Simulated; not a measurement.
**Ti (triangular sheet): a single-point run**

Aim: a sound single-point run of Ti (triangular sheet).

Method: DFT, PBE, all-electron LAPW, scalar-relativistic.

## (1) The starting structure

The structure is hexagonal, space group P6/mmm (No. 191). Conventional cell: a = 2.665 Å, b = 2.665 Å, c = 16.000 Å, α = 90.00°, β = 90.00°, γ = 120.00°. Around Ti (site symmetry 6/mmm) lie 6 Ti at 2.67 Å.

Coordinates:

```
Ti
1.0
     2.66549    0.00000    0.00000
    -1.33275    2.30839    0.00000
     0.00000    0.00000   16.00000
Ti
1
Cartesian
  0.0000 0.0000 8.0000
```

## (2) The calculation

Contents of input.yaml:

```yaml
crystal:
  lattice:
    - [2.6654937221, 0.0, 0.0]
    - [-1.3327468611, 2.308385277, 0.0]
    - [0.0, 0.0, 16.0]
  atoms:
    - { symbol: Ti, position: [0.0, 0.0, 0.5] }
kpoints:
  mp_grid: { grid: [15, 15, 1] }
  band_path:
    path:
      - [0.0, 0.0, 0.0]
      - [0.5, 0.0, 0.0]
      - [0.3333333333, 0.3333333333, 0.0]
      - [0.0, 0.0, 0.0]
      - [0.0, 0.0, 0.5]
      - [0.5, 0.0, 0.5]
      - [0.3333333333, 0.3333333333, 0.5]
      - [0.0, 0.0, 0.5]
      - [0.5, 0.0, 0.5]
    npoints: 8
scf:
  occupations: { method: fixed }
  max_iter: 50
hamiltonian:
  xc: pbe
  pseudopotentials: { kind: all_electron, lapw: { basis_error: 0.001 } }
output:
  forces: true
  stress: true
  eigenvalues: true
efield:
  axis: 3
  amplitude: 0.1
  dipole_correction: true
```

Command:

```console
dft run input.yaml --threads 2 --pin off --max-ram 4096MiB --backend cpu --events-out ev --progress --plain --runs-dir out
```

Output:

```text
LAPW: plane waves up to 7.948 Å⁻¹, error target 1.0e-3 eV per atom; small_component_spin mean_spin; Ti in spheres of 1.333 Å, 12 of its electrons in bands, Dirac shells []
Engine: dft
Pseudopotentials: kind: all_electron
Pseudopotential: Ti, LAPW, valence charge 12, Koelling and Harmon's equation, gaussian nucleus
Functional definition: PBE
  parameter kappa = 0.804
  parameter beta = 0.06672455060314922
  exchange = pbe_x(kappa = kappa, mu = beta*pi^2/3)
  correlation = pbe_c(beta = beta)
davidson cushion auto → on  (no smearing: the cushion is to keep the highest requested band from converging to the state above it; pin scf.eigensolver.cushion to override)
Crystal: 1 atoms, lattice volume = 98.448 Å³
Basis set: ecut = 240.65974320017025 eV, 851 PW (Γ), exchange–correlation at level 2
Bands: 10, of which v1, the nominal top of the filled ones, is band 6 counted from 1 (5 counted from 0)
Symmetry: 12 space group operations
k-points: 27 of 225
Non-local potential: Ti, projectors of the file, none
Initial density: superposition of atomic densities (neutral atoms: chi_scale 0, normalization atom, screened)
Initial wavefunctions: plane waves of lowest kinetic energy (no species holds an atomic orbital)
Functional: x = pbe(κ = 0.804, μ = 0.2195149727645171), c = pbe(β = 0.06672455060314922)
iter 1 solved again at ethr=2.16e-2 eV; its pass at ethr=1.00e-1 eV (dr2=2.59e0 eV) is discarded
SCF iter   1: F=—  HF=-23232.136446 eV  |F-HF|=—  |Δ(HF+E_count)|=         —  Δρ=2.73e-2  dr2=2.59e0  ethr=2.16e-2  p=0.013 e·Å  D=2.36e-2 V/Å  ΔV_dip=-0.38 eV  dr2_dipole=1.14e-4  V_vac-E_F(+/−)=7.95/6.96 eV  ⟨swp⟩=2.0  Hψ=2029  notcnv=0
efield: sawtooth ramp at fractional position 0.9500 (placed from the atoms, in the widest stretch of the axis that holds none; the zero of the levels goes with the place), width 0.1000; the density the first Hamiltonian is built on has a dipole p = 0.013 e·Å; the dipole correction subtracts the counter field D = 2.36e-2 V/Å, which shifts the + side's vacuum level by -0.38 eV against the − side's; the planar-averaged density in the ramp window peaks in size at 3.4e-6 e/Å³
preconditioner: auto → none  [insulator: Δε(μ)=0.144 eV  Ē_g=3.478 eV  n_scr=8 (ndim 8)  ℏωp=7.5 eV  f_vac=0.656  ε∞_Penn≈5.6]
SCF iter   2: F=—  HF=-23231.839665 eV  |F-HF|=—  |Δ(HF+E_count)|=   2.97e-1  Δρ=1.93e-2  dr2=1.01e0  ethr=2.16e-2  p=0.018 e·Å  D=3.38e-2 V/Å  ΔV_dip=-0.54 eV  dr2_dipole=5.85e-3  V_vac-E_F(+/−)=3.27/2.45 eV  ⟨swp⟩=3.1  Hψ=1004  notcnv=0  κ⁻¹=1.0e0(r=1)
SCF iter   3: F=—  HF=-23231.435247 eV  |F-HF|=—  |Δ(HF+E_count)|=   4.04e-1  Δρ=5.52e-3  dr2=3.43e-1  ethr=8.39e-3  p=-0.003 e·Å  D=-5.59e-3 V/Å  ΔV_dip=0.09 eV  dr2_dipole=9.54e-2  V_vac-E_F(+/−)=5.77/4.31 eV  ⟨swp⟩=2.9  Hψ=936  notcnv=0  κ⁻¹=5.3e-2(r=2)
SCF iter   4: F=—  HF=-23231.559359 eV  |F-HF|=—  |Δ(HF+E_count)|=   1.24e-1  Δρ=1.14e-2  dr2=1.67e0  ethr=2.86e-3  p=0.065 e·Å  D=1.19e-1 V/Å  ΔV_dip=-1.90 eV  dr2_dipole=4.68e-1  V_vac-E_F(+/−)=4.65/5.18 eV  ⟨swp⟩=2.8  Hψ=920  notcnv=0  κ⁻¹=1.9e-2(r=3)
iter 5 solved again at ethr=4.75e-5 eV; its pass at ethr=2.86e-3 eV (dr2=5.70e-3 eV) is discarded
SCF iter   5: F=—  HF=-23231.401571 eV  |F-HF|=—  |Δ(HF+E_count)|=   1.58e-1  Δρ=1.84e-3  dr2=5.60e-3  ethr=4.75e-5  p=0.018 e·Å  D=3.34e-2 V/Å  ΔV_dip=-0.53 eV  dr2_dipole=5.92e-4  V_vac-E_F(+/−)=5.07/4.23 eV  ⟨swp⟩=2.3  Hψ=1547  notcnv=0  κ⁻¹=3.9e-4(r=4)
SCF iter   6: F=—  HF=-23231.402942 eV  |F-HF|=—  |Δ(HF+E_count)|=         —  Δρ=1.42e-3  dr2=3.01e-2  ethr=4.66e-5  p=0.012 e·Å  D=2.26e-2 V/Å  ΔV_dip=-0.36 eV  dr2_dipole=9.67e-3  V_vac-E_F(+/−)=4.90/3.89 eV  ⟨swp⟩=3.0  Hψ=1011  notcnv=0  defer=1  κ⁻¹=3.9e-4(r=4)
the basis was enlarged: its passes take 194.5 KiB over the memory plan, 2 of 2 planned eigensolver slots
SCF iter   7: F=—  HF=-23231.402029 eV  |F-HF|=—  |Δ(HF+E_count)|=   9.13e-4  Δρ=1.05e-3  dr2=1.75e-2  ethr=4.66e-5  p=0.022 e·Å  D=4.13e-2 V/Å  ΔV_dip=-0.66 eV  dr2_dipole=5.92e-3  V_vac-E_F(+/−)=4.83/4.12 eV  ⟨swp⟩=2.2  Hψ=899  notcnv=0  κ⁻¹=2.3e-4(r=5)
SCF iter   8: F=—  HF=-23231.401140 eV  |F-HF|=—  |Δ(HF+E_count)|=   8.89e-4  Δρ=1.30e-4  dr2=5.97e-5  ethr=4.66e-5  p=0.018 e·Å  D=3.29e-2 V/Å  ΔV_dip=-0.53 eV  dr2_dipole=1.71e-5  V_vac-E_F(+/−)=4.89/4.05 eV  ⟨swp⟩=2.0  Hψ=891  notcnv=0  κ⁻¹=2.1e-6(r=6)
SCF iter   9: F=—  HF=-23231.401152 eV  |F-HF|=—  |Δ(HF+E_count)|=   1.18e-5  Δρ=2.86e-5  dr2=4.47e-6  ethr=4.98e-7  p=0.018 e·Å  D=3.23e-2 V/Å  ΔV_dip=-0.52 eV  dr2_dipole=7.39e-7  V_vac-E_F(+/−)=4.89/4.03 eV  ⟨swp⟩=3.0  Hψ=938  notcnv=0  κ⁻¹=4.0e-7(r=7)
SCF iter  10: F=—  HF=-23231.401151 eV  |F-HF|=—  |Δ(HF+E_count)|=   9.29e-7  Δρ=9.01e-6  dr2=4.46e-7  ethr=3.73e-8  p=0.018 e·Å  D=3.23e-2 V/Å  ΔV_dip=-0.52 eV  dr2_dipole=1.26e-7  V_vac-E_F(+/−)=4.89/4.04 eV  ⟨swp⟩=2.9  Hψ=922  notcnv=0  κ⁻¹=3.8e-9(r=8)
SCF iter  11: F=—  HF=-23231.401151 eV  |F-HF|=—  |Δ(HF+E_count)|=   9.42e-8  Δρ=2.97e-6  dr2=1.08e-7  ethr=3.72e-9  p=0.018 e·Å  D=3.23e-2 V/Å  ΔV_dip=-0.52 eV  dr2_dipole=3.68e-8  V_vac-E_F(+/−)=4.89/4.04 eV  ⟨swp⟩=3.0  Hψ=941  notcnv=0  κ⁻¹=1.4e-9(r=8)
SCF iter  12: F=-23231.401151 eV  HF=-23231.401151 eV  |F-HF|=1.52e-8  |Δ(HF+E_count)|=   3.58e-9  Δρ=1.11e-6  dr2=1.32e-8  ethr=8.98e-10  p=0.018 e·Å  D=3.23e-2 V/Å  ΔV_dip=-0.52 eV  dr2_dipole=4.33e-9  V_vac-E_F(+/−)=4.89/4.04 eV  ⟨swp⟩=2.0  Hψ=891  notcnv=0
SCF 1 converged in 12 iterations: F = -23231.401151 eV  dr2 = 1.32e-8
NSCF: frozen V_eff on 65 k-points
efield: sawtooth ramp at fractional position 0.9500 (kept from the solve that this one continues, or follows in the run), width 0.1000; the density the first Hamiltonian is built on has a dipole p = 0.018 e·Å; the dipole correction subtracts the counter field D = 3.23e-2 V/Å, which shifts the + side's vacuum level by -0.52 eV against the − side's; the planar-averaged density in the ramp window peaks in size at 1.4e-6 e/Å³
SCF converged after 12 iterations
Stability not checked: this state was not tested for a lower state beside it, because the mixer in use, unlike msr1, does not test its closes by its own steps (another_mixer; see scf.mixing.algorithm and scf.lower_state_search)
Free energy (F): -23231.401151 eV
Harris-Foulkes:  -23231.401151 eV  (|F-HF|=1.52e-8)
Internal energy: -23231.401151 eV  (E = F + TS)
E sigma→0 (E₀):  -23231.401151 eV
Fermi energy:    -1.121158 eV
Dipole field:    D = 0.032313 V/Å  (p = 0.017580 e·Å, saw-weighted, corrected)
Work function:   not extracted (applied field tilts the vacuum); planar V_es + V_field profile in the machine report
Levels:          The Fermi level and band energies are counted from a zero that moves with the ramp; work functions are not
--- Per-component energies (eV) ---
  E_band       = -328.455736
  E_kinetic    = 23455.728992
  E_xc         = -1147.646373
  E_efield     = -0.001479  (sawtooth field / dipole correction)
  E_electrostatic = -45539.482291  (all electrons and nuclei)
  E_smearing   = -0.000000  (= −TS)
  E_closure    = 0.000000  (closes the sum)
  E_atoms      = -23226.621050  (free atoms, spherical and without spin; not in F)
  Σ components = -23231.401151   (vs F -23231.401151, Δ=0.00e0)
  Basis errors (estimates in eV, not in F): energy 4.4e-4 per atom: plane waves 4.0e-4 (2.5e-4 summed), levels above the bands 0.0e0, relativity 5.3e-8, radial functions 3.9e-5, core shells 2.7e-7; eigenvalues (radial functions only) 1.5e-6; not estimated: angular momenta, meshes, grids; target (lapw.basis_error) 1.0e-3; muffin-tin radii Ti 1.333 Å
--- Forces (eV/Å), atoms counted from 1 ---
  atom   1  Ti    -0.00000000     0.00000000     0.00001493
  max |Σ_I F_I| component: 1.49e-5 eV/Å
--- Stress (GPa, compression-positive) ---
       -0.073652       0.000000       0.000000
        0.000000      -0.073652      -0.000000
        0.000000      -0.000000      -0.000185
  P = ⅓ Tr σ = -0.0492 GPa (-0.492 kbar)
--- Band table (eV; the first three rows and the last of 27) ---
  k-point 0: bands = ["-57.8107", "-34.0541", "-33.4834", "-33.4834", "-5.4453", "-1.5068", "-0.9975", "-0.0882", "-0.0882", "2.1209"]
  k-point 1: bands = ["-57.8013", "-34.0464", "-33.5336", "-33.4944", "-5.2760", "-1.4203", "-1.0150", "-0.2091", "0.0308", "2.0809"]
  k-point 2: bands = ["-57.7748", "-34.0245", "-33.6743", "-33.5254", "-4.7935", "-1.1837", "-1.0929", "-0.5009", "0.3773", "1.9989"]
  k-point 26: bands = ["-57.5616", "-34.2564", "-34.2564", "-33.8502", "-1.1212", "-1.1212", "-0.8171", "-0.8171", "1.1793", "7.4072"]
```

It took 7.3 s on 2 threads of Arm Neoverse V1, shared host; peak memory 0.34 GiB.

## (3) A second look at the input

This run ends as converged, with warnings (band overlap at count, metallic iterate). That alone doesn't make the input a sound one.

Look at the input: scf.occupations.method is fixed; scf.occupations.width is missing. The risk: fixed occupations where they can't hold. The run converged, but that does not make its result sound.

Run again and compare: set scf.occupations.method to fermi_dirac and scf.occupations.width to 0.03.

## (4) Second run, to compare

Besides the cure, the input differs in scf.max_iter.

input.yaml: that of step 2 with these lines changed.

```diff
@@ -22,4 +22,3 @@
 scf:
-  occupations: { method: fixed }
-  max_iter: 50
+  occupations: { method: fermi_dirac, width: 0.03 }
 hamiltonian:
```

Command:

```console
dft run input.yaml --threads 2 --pin off --max-ram 4096MiB --backend cpu --events-out ev --progress --plain --runs-dir out
```

Excerpt of the output:

```text
[...]
Basis set: ecut = 240.65974320017025 eV, 851 PW (Γ), exchange–correlation at level 2
[...]
k-points: 27 of 225
[...]
SCF iter   1: F=—  HF=-23232.218600 eV  |F-HF|=—  |Δ(HF+E_count)|=         —  Δρ=2.82e-2  dr2=2.68e0  ethr=2.24e-2  p=0.013 e·Å  D=2.36e-2 V/Å  ΔV_dip=-0.38 eV  dr2_dipole=2.71e-6  V_vac-E_F(+/−)=8.28/7.29 eV  ⟨swp⟩=2.0  Hψ=2029  notcnv=0
[...]
preconditioner: auto → LDOS  [metal: Δε(μ)=0.024 eV  Ē_g=3.480 eV  σ=0.030 eV  W_gap=0.20  n_scr=8 (ndim 8)  ℏωp=7.5 eV  f_vac=0.656  D(μ)=4.36/eV (n_scr^D=32)  β→1.0]
[...]
SCF iter   2: F=—  HF=-23231.374050 eV  |F-HF|=—  |Δ(HF+E_count)|=   8.45e-1  Δρ=1.31e-2  dr2=1.15e-1  ethr=9.73e-4  p=0.013 e·Å  D=2.44e-2 V/Å  ΔV_dip=-0.39 eV  dr2_dipole=1.02e-4  V_vac-E_F(+/−)=5.74/4.76 eV  ⟨swp⟩=2.3  Hψ=1553  notcnv=0
[...]
SCF iter   9: F=—  HF=-23231.446382 eV  |F-HF|=—  |Δ(HF+E_count)|=   2.29e-6  Δρ=7.29e-6  dr2=1.62e-7  ethr=1.71e-8  p=0.017 e·Å  D=3.14e-2 V/Å  ΔV_dip=-0.50 eV  dr2_dipole=7.92e-9  V_vac-E_F(+/−)=4.80/3.93 eV  ⟨swp⟩=3.0  Hψ=861  notcnv=0
SCF iter  10: F=-23231.446382 eV  HF=-23231.446382 eV  |F-HF|=1.52e-8  |Δ(HF+E_count)|=   6.33e-8  Δρ=1.82e-6  dr2=8.84e-9  ethr=1.35e-9  p=0.017 e·Å  D=3.14e-2 V/Å  ΔV_dip=-0.50 eV  dr2_dipole=1.49e-9  V_vac-E_F(+/−)=4.80/3.93 eV  ⟨swp⟩=2.9  Hψ=853  notcnv=0
[...]
SCF converged after 10 iterations
Free energy (F): -23231.446382 eV
[...]
E sigma→0 (E₀):  -23231.442547 eV
[...]
Fermi energy:    -1.068183 eV
Dipole field:    D = 0.031424 V/Å  (p = 0.017097 e·Å, saw-weighted, corrected)
[...]
  P = ⅓ Tr σ = -0.0518 GPa (-0.518 kbar)
[...]
```

It took 7 s on 2 threads of Arm Neoverse V1, shared host; peak memory 0.35 GiB.

```
       run     ending         energy change  gap (eV)  force (eV/Å)  cycles   time
 first try  converged  +41.4 meV/atom (σ→0)      0.00          0.00      12  7.3 s
second try  converged                     0      0.00          0.00      10    7 s
```

## (5) What came out

| quantity | value |
| --- | --- |
| first try | converged, 12 SCF cycles |
| fault in the input | fixed occupations where they can't hold |
| second try | converged, 10 SCF cycles |
| total energy | -23231.4464 eV |
| gap on the mesh | none (metal on this mesh) |
| largest force | 0.000 eV/Å |

Both runs converge, but the first lies +41.4 meV/atom from the second. Only the second answers the question as it was meant.
